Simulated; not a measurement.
## Stability checks on a candidate for KRb

It was reached by relaxing an invented guess, and it needn't be the stable form of this composition.

Theory: DFT PBE, scalar-relativistic, plane waves, PAW. Plane waves to 420 eV, a 12×12×8 mesh through Γ for the 2-atom cell and 0.10 eV Gaussian smearing; no spin polarisation.

```xyz
2
Lattice="4.9196 0.0000 0.0000 -2.4598 4.2605 0.0000 0.0000 0.0000 7.9308" Properties=species:S:1:pos:R:3 pbc="T T T"
K     0.0000    2.8403    3.9654
Rb    0.0000    0.0000    0.0000
```

Formation energies are uncorrected and refer to the elements' standard structures at the same level.

Question: These tests were run: energy against the elements; phonons on a 2×2×1 q mesh. What do they show?

Answer:

```
                       test                         result
energy against the elements                   0.00 eV/atom
  phonons on a 2×2×1 q mesh  no imaginary mode on the mesh
```

It fails none of these tests outright. Whether a mixture of other phases lies lower isn't tested here. Undecided: energy against the elements (too near zero for this accuracy).

For metals, differences of a few meV/atom aren't resolved. The run for the phonons used a 12×12×8 k mesh and Fermi–Dirac smearing of 0.15 eV.

Wall times, where recorded: PBE single point (2 atoms), 4.3 s; PBE cell relaxation (2 atoms), 4.3 min; PBE phonon run, 12 min. They ran on one thread of AMD EPYC (Zen 3). The times give a sense of scale, and aren't a controlled comparison. The hosts were shared, and the program was a development build.
